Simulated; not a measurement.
Theory: DFT PBE, scalar-relativistic, plane waves, PAW. Settings: cutoff 420 eV, Γ-centred meshes spaced at most about 0.3 Å⁻¹, and about 0.25 Å⁻¹ or finer for metals (2π included), Gaussian smearing. No spin polarisation in the final relaxations.

Each of these unrelaxed guesses is relaxed in cell and atoms within its symmetry. A guess keeps its type if space group and coordination stay and the shape of the cell changes little (axis ratios within about 15 %, angles within 6°); the volume may change.

1. Be3P2

```cif
data_structure
_symmetry_space_group_name_H-M 'R32:H'
_symmetry_Int_Tables_number 155
_cell_length_a 4.6820
_cell_length_b 4.6820
_cell_length_c 8.4390
_cell_angle_alpha 90.000
_cell_angle_beta 90.000
_cell_angle_gamma 120.000
_cell_volume 160.20
loop_
_atom_site_label
_atom_site_type_symbol
_atom_site_symmetry_multiplicity
_atom_site_Wyckoff_symbol
_atom_site_fract_x
_atom_site_fract_y
_atom_site_fract_z
_atom_site_occupancy
Be1 Be 9 e 0.99461 0.66667 0.16667 1
P1 P 6 c 0.33333 0.66667 0.00164 1
```

2. Se

```cif
data_structure
_symmetry_space_group_name_H-M 'P4/mmm'
_symmetry_Int_Tables_number 123
_cell_length_a 4.9390
_cell_length_b 4.9390
_cell_length_c 2.3073
_cell_angle_alpha 90.000
_cell_angle_beta 90.000
_cell_angle_gamma 90.000
_cell_volume 56.28
loop_
_atom_site_label
_atom_site_type_symbol
_atom_site_symmetry_multiplicity
_atom_site_Wyckoff_symbol
_atom_site_fract_x
_atom_site_fract_y
_atom_site_fract_z
_atom_site_occupancy
Se1 Se 1 a 0.00000 0.00000 0.00000 1
Se2 Se 2 f 0.00000 0.50000 0.00000 1
```

Question: Which guesses survive the relaxation?

Answer: Guess 2 keeps its type.

```csv
guess,kept,start group,end group,V start (Å³/atom),V end,"b/a and c/a, end over start",nearest neighbours start,nearest neighbours end
1,no,R32,R32,10.7,12.4,"1.00, 0.68","Be 4, P 6","Be 8, P 6"
2,yes,P4/mmm,P4/mmm,18.8,26.9,"1.00, 1.05",Se 4/6,Se 4/6
```

Neighbours count within 15 % of an atom's shortest distance; end groups are read at 0.02 Å (0.05 Å in metals).

Cells relaxed within their symmetry can be saddle points.

In counts of neighbours, a slash parts the counts of unlike sites.

Timing: of two of the runs behind this (PBE cell relaxation; inputs of 3 to 5 atoms), the shorter took 68 s of wall time and the longer 85 s, on one thread of Arm Neoverse V1 or Arm Neoverse V2. Launch command: `dft run input.yaml --threads 1 --pin off --max-ram 2560MiB --backend cpu --events-out ev --progress --plain --runs-dir out`. The hosts were shared, and the program was a development build.
